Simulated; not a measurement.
## What a trial cell of AlH3 relaxes into

The calculation used DFT PBE, scalar-relativistic, plane waves, PAW. Cutoff 420 eV, Γ-centred k mesh, Gaussian smearing, no spin polarisation in the final step.

The start is a random cell of AlH3 with space group Cm (No. 8), drawn with lower limits on the distances.

```xyz
4
Lattice="2.3178 -2.4658 0.0000 2.3178 2.4658 0.0000 -0.1617 0.0000 4.3995" Properties=species:S:1:pos:R:3 pbc="T T T"
Al    2.9827    0.0000    2.9330
H     1.5292    0.4884    0.4357
H     1.5292   -0.4884    0.4357
H    -0.0808    0.0000    2.1997
```

Steps on the 6×6×4 mesh (4 atoms). 12 of 26 steps are shown, and the free energy counts from the last. Trial steps that were taken back and renewals of the plane-wave basis can be among the rows.

```csv
step,ΔF (meV/atom),V (Å³/atom),P (GPa),largest force component (eV/Å)
1,510.9,12.57,-5.11,2.977
3,308.7,11.74,-2.43,1.431
6,200.3,10.41,1.27,0.558
8,148.7,10.23,1.19,0.197
10,103.3,9.98,1.03,0.341
12,65.8,9.48,3.65,0.650
15,22.6,10.29,0.99,0.156
17,11.8,10.95,0.63,0.008
19,7.8,11.65,0.14,0.010
21,3.0,11.95,0.27,0.025
24,1.9,13.01,0.02,0.027
26,0.0,13.19,0.06,0.014
```

A final relaxation ran on a 12×12×4 mesh. The relaxed crystal, Cm (No. 8):

```cif
data_structure
_symmetry_space_group_name_H-M 'Cm'
_symmetry_Int_Tables_number 8
_cell_length_a 4.7191
_cell_length_b 2.7344
_cell_length_c 8.8334
_cell_angle_alpha 90.000
_cell_angle_beta 98.857
_cell_angle_gamma 90.000
_cell_volume 112.63
loop_
_atom_site_label
_atom_site_type_symbol
_atom_site_symmetry_multiplicity
_atom_site_Wyckoff_symbol
_atom_site_fract_x
_atom_site_fract_y
_atom_site_fract_z
_atom_site_occupancy
Al1 Al 2 a 0.75823 0.00000 0.62964 1
H1 H 4 b 0.26008 0.13679 0.11671 1
H2 H 2 a 0.05495 0.00000 0.50169 1
```

| Item | Value |
| --- | --- |
| Volume per atom | 14.1 Å³ |
| Density | 0.9 g/cm³ |
| Energy over the elements | 0.207 eV/atom |
| Gap on the 12×12×4 mesh | 1.41 eV |

The zero of energy is the elements' standard structures at the same level (H₂ as a molecule); no fitted shifts are applied.

The final run used a 12×12×4 mesh on its 4-atom cell and 0.02 eV smearing. No dispersion correction is applied, so the spacing between layers, chains or molecules is poorly fixed, and with it the volume and density.

Symmetry constrained the relaxation, so the result can be a saddle point.

Cost: 3 runs of about 0.79 core-minutes in all, on AMD EPYC 9B45 (Zen 5) (shared hosts).